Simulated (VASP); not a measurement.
# Cr (Fd-3m) in VASP: notebook

One crystal, Cr, is run at these levels: RPBE; tasks: single point.

Everything below comes from runs of VASP 6.6.1. Logs are shortened: lines on timing, memory, paths and dates and some standing lists are left out, and cuts for length are marked.

### Step 1. Starting point

It takes space group Fd-3m (No. 227, cubic). Conventional cell: a = 5.154 Å, b = 5.154 Å, c = 5.154 Å, α = 90.00°, β = 90.00°, γ = 90.00°. Cr (site symmetry -43m) is surrounded by 4 Cr at 2.23 Å.

This isn't the form of Cr at room conditions, which is bcc.

### Step 2. Single point, RPBE

Contents of INCAR:

```
SYSTEM = Cr
  PREC = Accurate
  ENCUT = 520
  EDIFF = 1E-6
  ISMEAR = -1
  SIGMA = 0.1
  LREAL = .FALSE.
  LASPH = .TRUE.
  NELM = 60
  ALGO = Normal
  ISIF = 2
  LWAVE = .FALSE.
  LCHARG = .FALSE.
  GGA = RP
  NBANDS = 19
```

Contents of KPOINTS:

```
Automatic mesh
0
G
  17 17 17
  0 0 0
```

Contents of POSCAR:

```
Cr
1.0
    0.0000000000      2.5771434102      2.5771434102
    2.5771434102      0.0000000000      2.5771434102
    2.5771434102      2.5771434102      0.0000000000
Cr
2
Direct
    0.1250000000      0.1250000000      0.1250000000
    0.8750000000      0.8750000000      0.8750000000
```

Potentials or basis: VASP PAW PBE potentials, release 64 (Cr_pv).

Started as:

```sh
$ cat potpaw_PBE.64/Cr_pv/POTCAR > POTCAR
$ mpirun -np 1 vasp_std > vasp.out
```

OUTCAR:

```text
SYSTEM = Cr
   PREC = Accurate
   ENCUT = 520
   EDIFF = 1E-6
   ISMEAR = -1
   LREAL = .FALSE.
   LASPH = .TRUE.
   NELM = 60
   ISIF = 2
   GGA = RP

 ion  position               nearest neighbor table
   1  0.125  0.125  0.125-   2 2.23   2 2.23   2 2.23   2 2.23
   2  0.875  0.875  0.875-   1 2.23   1 2.23   1 2.23   1 2.23

  LATTYP: Found a face centered cubic cell.
 ALAT       =     5.1542868204

  Lattice vectors:

 A1 = (   0.0000000000,   2.5771434102,   2.5771434102)
 A2 = (   2.5771434102,   0.0000000000,   2.5771434102)
 A3 = (   2.5771434102,   2.5771434102,   0.0000000000)

Analysis of symmetry for initial positions (statically):
=====================================================================
 Subroutine PRICEL returns:
 Original cell was already a primitive cell.

 Routine SETGRP: Setting up the symmetry group for a
 face centered cubic supercell.

 Subroutine GETGRP returns: Found 48 space group operations
 (whereof 12 operations were pure point group operations)
 out of a pool of 48 trial point group operations.

The static configuration has the point symmetry D_3d.
 The point group associated with its full space group is O_h .

Analysis of symmetry for dynamics (positions and initial velocities):
=====================================================================
 Subroutine PRICEL returns:
 Original cell was already a primitive cell.

 Routine SETGRP: Setting up the symmetry group for a
 face centered cubic supercell.

 Subroutine GETGRP returns: Found 48 space group operations
 (whereof 12 operations were pure point group operations)
 out of a pool of 48 trial point group operations.

The dynamic configuration has the point symmetry D_3d.
 The point group associated with its full space group is O_h .

 Subroutine INISYM returns: Found 48 space group operations
 (whereof 12 operations are pure point group operations),
 and found     1 'primitive' translations

----------------------------------------------------------------------------------------

                                     Primitive cell

  volume of cell :      34.2331

  direct lattice vectors                    reciprocal lattice vectors
     0.000000000  2.577143410  2.577143410    -0.194013262  0.194013262  0.194013262
     2.577143410  0.000000000  2.577143410     0.194013262 -0.194013262  0.194013262
     2.577143410  2.577143410  0.000000000     0.194013262  0.194013262 -0.194013262

  length of vectors
     3.644631163  3.644631163  3.644631163     0.336040827  0.336040827  0.336040827

  position of ions in fractional coordinates (direct lattice)
     0.125000000  0.125000000  0.125000000
     0.875000000  0.875000000  0.875000000

  ion indices of the primitive-cell ions
   primitive index   ion index
                 1           1
                 2           2

----------------------------------------------------------------------------------------

 KPOINTS: Automatic mesh

Automatic generation of k-mesh.
 Grid dimensions read from file:
 generate k-points for:   17   17   17

 Generating k-lattice:

  Cartesian coordinates                     Fractional coordinates (reciprocal lattice)
    -0.011412545  0.011412545  0.011412545     0.058823529  0.000000000  0.000000000
     0.011412545 -0.011412545  0.011412545     0.000000000  0.058823529  0.000000000
     0.011412545  0.011412545 -0.011412545     0.000000000  0.000000000  0.058823529

  Length of vectors
     0.019767107  0.019767107  0.019767107

  Shift w.r.t. Gamma in fractional coordinates (k-lattice)
     0.000000000  0.000000000  0.000000000

 Subroutine IBZKPT returns following result:
 ===========================================

 Found    165 irreducible k-points:

 Following reciprocal coordinates:
            Coordinates               Weight
  0.000000  0.000000  0.000000      1.000000
  0.058824  0.000000  0.000000      8.000000
  0.117647  0.000000  0.000000      8.000000
  0.176471  0.000000  0.000000      8.000000
  0.235294  0.000000  0.000000      8.000000
  0.294118  0.000000  0.000000      8.000000
[... 16 lines left out ...]
 -0.176471  0.058824  0.000000     24.000000
 -0.117647  0.058824  0.000000     24.000000
 [... further k-points ...]
   k-points           NKPTS =    165   k-points in BZ     NKDIM =    165   number of bands    NBANDS=     19
   number of dos      NEDOS =    301   number of ions     NIONS =      2
   total plane-waves  NPLWV =  21952
   dimension x,y,z NGX =    28 NGY =   28 NGZ =   28
   dimension x,y,z NGXF=    56 NGYF=   56 NGZF=   56
   ions per type =               2
   NGX,Y,Z   is equivalent  to a cutoff of  12.77, 12.77, 12.77 a.u.
   NGXF,Y,Z  is equivalent  to a cutoff of  25.54, 25.54, 25.54 a.u.
 SYSTEM =  Cr
   PREC   = accura    normal or accurate (medium, high low for compatibility)
   ISTART =      0    job   : 0-new  1-cont  2-samecut
   ICHARG =      2    charge: 1-file 2-atom 10-const
   ISPIN  =      1    spin polarized calculation?
   LNONCOLLINEAR =      F non collinear calculations
   LSORBIT =      F    spin-orbit coupling
   LASPH  =      T    aspherical Exc in radial PAW
   ENCUT  =  520.0 eV  38.22 Ry    6.18 a.u.   6.78  6.78  6.78*2*pi/ulx,y,z
   NELM   =     60;   NELMIN=  2; NELMDL= -5     # of ELM steps
   EDIFF  = 0.1E-05   stopping-criterion for ELM
   LREAL  =      F    real-space projection
   EDIFFG = 0.1E-04   stopping-criterion for IOM
   NSW    =      0    number of steps for IOM
   IBRION =     -1    ionic relax: 0-MD 1-quasi-New 2-CG
   NFREE  =      0    steps in history (QN), initial steepest desc. (CG)
   ISIF   =      2    stress and relaxation
   ISYM   =      2    0-nonsym 1-usesym 2-fastsym
   POTIM  = 0.5000    time-step for ionic-motion
   TEBEG  =    0.0;   TEEND  =   0.0 temperature during run
   PSTRESS=    0.0 pullay stress
   NELECT =      24.0000    total number of electrons
   NUPDOWN=      -1.0000    fix difference up-down
   EMIN   =  10.00;   EMAX   =-10.00  energy-range for DOS
   EFERMI =   0.00;   METHOD = LEGACY
   ISMEAR =    -1;   SIGMA  =   0.10  broadening in eV -4-tet -1-fermi 0-gaus
   EFERMI_NEDOS =   21; number of points for ismear=-14 and -15
   IALGO  =     38    algorithm
   IMIX   =      4    mixing-type and parameters
     AMIX     =   0.40;   BMIX     =  1.00
     AMIX_MAG =   1.60;   BMIX_MAG =  1.00
  volume/ion in A,a.u.               =      17.12       115.51
  Fermi-wavevector in a.u.,A,eV,Ry     =   1.454331  2.748287 28.777401  2.115079
  Thomas-Fermi vector in A             =   2.571494
   LORBIT       =      0    0 simple, 1 ext, 2 COOP (PROOUT), +10 PAW based schemes
   GGA     = RP    functional components
   LHFCALC =     F    Hartree Fock is set to
   AEXX    =    0.0000 exact exchange contribution
   IVDW    =     0    specifies the selected vdW correction
   LEPSILON=     F    determine dielectric tensor
   LRPA    =     F    only Hartree local field effects (RPA)
 non-spin polarized calculation
  energy-cutoff  :      520.00
  volume of cell :       34.23
 maximum number of plane-waves:       941
   NGX = 13   NGY = 13   NGZ = 13

 number of electron      23.9999981 magnetization

 Free energy of the ion-electron system (eV)
  ---------------------------------------------------
  ext. energy  EPLUGINS =         0.00000000
  ---------------------------------------------------
  free energy    TOTEN  =       -13.80787063 eV

  energy without entropy =      -13.66637526  energy(sigma->0) =      -13.73712295

 E-fermi :   6.0242     XC(G=0): -11.0407

 val. band max:        6.0229915508   @ k =  -0.4118   0.4118   0.1176
 cond. band min:       6.0288699028   @ k =  -0.2941   0.1176   0.0000
 fundamental gap:      0.0058783521
 Fermi energy:         6.0241551299

 k-point     1 :       0.0000    0.0000    0.0000
  band No.  band energies     occupation
      1     -36.6663      2.00000
      2     -36.6663      2.00000
      3     -36.6663      2.00000
      4     -35.9361      2.00000
      5     -35.9361      2.00000
      6     -35.9361      2.00000
[... 11 lines left out ...]
     18      14.4130      0.00000
     19      14.4147      0.00000

 k-point     2 :       0.0588    0.0000    0.0000
  band No.  band energies     occupation
      1     -36.6695      2.00000
      2     -36.6695      2.00000
      3     -36.6662      2.00000
      4     -35.9368      2.00000
      5     -35.9328      2.00000
      6     -35.9328      2.00000
[... 11 lines left out ...]
     18      14.4130      0.00000
     19      14.4147      0.00000

 k-point     3 :       0.1176    0.0000    0.0000
  band No.  band energies     occupation
      1     -36.6787      2.00000
      2     -36.6787      2.00000
      3     -36.6663      2.00000
      4     -35.9387      2.00000
      5     -35.9235      2.00000
      6     -35.9235      2.00000
[... 11 lines left out ...]
     18      14.4126      0.00000
     19      14.4145      0.00000

 k-point     4 :       0.1765    0.0000    0.0000
  band No.  band energies     occupation
      1     -36.6922      2.00000
      2     -36.6922      2.00000
      3     -36.6665      2.00000
      4     -35.9414      2.00000
      5     -35.9098      2.00000
      6     -35.9098      2.00000
[... 11 lines left out ...]
     18      14.4125      0.00000
     19      14.5008      0.00000

 k-point     5 :       0.2353    0.0000    0.0000
  band No.  band energies     occupation
      1     -36.7079      2.00000
      2     -36.7079      2.00000
      3     -36.6670      2.00000
      4     -35.9444      2.00000
      5     -35.8939      2.00000
      6     -35.8939      2.00000
[... 11 lines left out ...]
     18      13.8651      0.00000
     19      14.4146      0.00000

 k-point     6 :       0.2941    0.0000    0.0000
  band No.  band energies     occupation
      1     -36.7235      2.00000
      2     -36.7235      2.00000
      3     -36.6678      2.00000
      4     -35.9471      2.00000
      5     -35.8781      2.00000
      6     -35.8781      2.00000
[... 11 lines left out ...]
     18      12.5600      0.00000
     19      14.4175      0.00000

 k-point     7 :       0.3529    0.0000    0.0000
  band No.  band energies     occupation
      1     -36.7370      2.00000
      2     -36.7370      2.00000
      3     -36.6688      2.00000
      4     -35.9493      2.00000
      5     -35.8644      2.00000
      6     -35.8644      2.00000
[... 11 lines left out ...]
     18      11.4086      0.00000
     19      14.4138      0.00000

 k-point     8 :       0.4118    0.0000    0.0000
  band No.  band energies     occupation
      1     -36.7469      2.00000
      2     -36.7469      2.00000
      3     -36.6697      2.00000
      4     -35.9508      2.00000
      5     -35.8544      2.00000
      6     -35.8544      2.00000
[... 256 lines left out ...]
 k-point    20 :      -0.3529    0.0588    0.0000
  band No.  band energies     occupation
      1     -36.7605      2.00000
      2     -36.7389      2.00000
      3     -36.6502      2.00000
      4     -35.9664      2.00000
      5     -35.8624      2.00000
      6     -35.8437      2.00000
[... 11 lines left out ...]
     18      11.0751      0.00000
     19      14.4167      0.00000

 k-point    21 :      -0.2941    0.0588    0.0000
  band No.  band energies     occupation
      1     -36.7480      2.00000
      2     -36.7251      2.00000
      3     -36.6518      2.00000
      4     -35.9624      2.00000
      5     -35.8764      2.00000
      6     -35.8557      2.00000
[... 11 lines left out ...]
     18      12.1624      0.00000
     19      14.4166      0.00000

 k-point    22 :      -0.2353    0.0588    0.0000
  band No.  band energies     occupation
      1     -36.7320      2.00000
      2     -36.7093      2.00000
      3     -36.6539      2.00000
      4     -35.9575      2.00000
      5     -35.8924      2.00000
      6     -35.8713      2.00000
[... 11 lines left out ...]
     18      13.4269      0.00000
     19      14.4177      0.00000

 k-point    23 :      -0.1765    0.0588    0.0000
  band No.  band energies     occupation
      1     -36.7140      2.00000
      2     -36.6938      2.00000
      3     -36.6565      2.00000
      4     -35.9520      2.00000
      5     -35.9081      2.00000
      6     -35.8889      2.00000
[... 11 lines left out ...]
     18      14.4065      0.00000
     19      14.4230      0.00000

 k-point    24 :      -0.1176    0.0588    0.0000
  band No.  band energies     occupation
      1     -36.6962      2.00000
      2     -36.6807      2.00000
      3     -36.6595      2.00000
      4     -35.9464      2.00000
      5     -35.9214      2.00000
      6     -35.9064      2.00000
[... 11 lines left out ...]
     18      14.4123      0.00000
     19      14.4144      0.00000

 [... further k-points ...]

------------------------ aborting loop because EDIFF is reached ----------------------------------------

  FORCE on cell =-STRESS in cart. coord.  units (eV):
  Direction    XX          YY          ZZ          XY          YZ          ZX
  --------------------------------------------------------------------------------------
  -------------------------------------------------------------------------------------
  Total        0.0279456      0.0279456      0.0279456      0.0000000      0.0000000     -0.0000000
  in kB        1.3079127      1.3079127      1.3079127      0.0000000      0.0000000     -0.0000000
  external PRESSURE =       1.3079127 kB  Pullay stress =       0.0000000 kB

 VOLUME and BASIS-vectors are now :
 -----------------------------------------------------------------------------
  energy-cutoff  :      520.00
  volume of cell :       34.23
      direct lattice vectors                 reciprocal lattice vectors
     0.000000000  2.577143410  2.577143410    -0.194013262  0.194013262  0.194013262
     2.577143410  0.000000000  2.577143410     0.194013262 -0.194013262  0.194013262
     2.577143410  2.577143410  0.000000000     0.194013262  0.194013262 -0.194013262

 POSITION                                       TOTAL-FORCE (eV/Angst)
 -----------------------------------------------------------------------------------
      0.64429      0.64429      0.64429         0.000000     -0.000000     -0.000000
      4.51000      4.51000      4.51000        -0.000000      0.000000      0.000000
 -----------------------------------------------------------------------------------
    total drift:                                0.000000     -0.000000     -0.000000

  FREE ENERGIE OF THE ION-ELECTRON SYSTEM (eV)
  ---------------------------------------------------
  free  energy   TOTEN  =       -13.8078706325 eV

  energy  without entropy=      -13.6663752632  energy(sigma->0) =      -13.73712295
```

Wall time 87 s (1 thread of Intel Xeon Platinum 8259CL at 2.50GHz (Skylake/Cascade Lake), shared host); peak memory 0.21 GiB.

Results:

| Item | Value |
| --- | --- |
| Free energy | -13.8079 eV |
| Pressure | 0.1 GPa |
| Band gap on the k mesh | none (metal or under the smearing width) |

Caveat: the PAW data sets were made with another functional, which shifts forces and pressure a little; the run has no spin polarisation.

### Step 3. Single point, RPBE

This run uses another cell than the first one, of 19.17 Å³/atom, 1.120 times its volume.

Contents of INCAR:

```
SYSTEM = Cr
PREC = Accurate
ENCUT = 520
EDIFF = 1E-7
ISMEAR = -1
SIGMA = 0.1
LREAL = .False.
LASPH = .True.
NELM = 80
ALGO = Normal
ISIF = 2
LWAVE = .False.
LCHARG = .True.
GGA = RP
LELF = .True.
LVHAR = .True.
NBANDS = 19
```

Contents of KPOINTS:

```
regular mesh
0
Gamma
  12 12 12
  0 0 0
```

Contents of POSCAR:

```
Cr
1.0
    0.0000000000      2.6763603914      2.6763603914
    2.6763603914      0.0000000000      2.6763603914
    2.6763603914      2.6763603914      0.0000000000
Cr
2
Direct
    0.1250000000      0.1250000000      0.1250000000
    0.8750000000      0.8750000000      0.8750000000
```

Potentials or basis: VASP PAW PBE potentials, release 64 (Cr_pv).

Started as:

```sh
$ cat potpaw_PBE.64/Cr_pv/POTCAR > POTCAR
$ mpirun -np 1 vasp_std > vasp.out
```

It took 51 s on 1 thread of Intel Xeon Platinum 8259CL at 2.50GHz (Skylake/Cascade Lake), shared host; peak memory 0.18 GiB.

It converged, with:

```
Free energy            : -13.6902 eV
Pressure               : -8.6 GPa
Band gap on the k mesh : none (metal or under the smearing width)
```

Levels at points of the mesh, in eV from the Fermi level:
```
           k point  band 10  band 11  band 12  band 13  band 14  band 15
(0.00, 0.00, 0.00)    -0.87    -0.87    -0.87     0.98     0.98     0.98
(0.50, 0.00, 0.00)    -1.04    -0.85    -0.85    -0.15     1.58     1.58
(0.50, 0.50, 0.00)    -0.77    -0.30    -0.30     0.76     0.76     2.55
```

Caveat: the PAW data sets were made with another functional, which shifts forces and pressure a little; the run has no spin polarisation.

(Continued in part 2 of 2.)
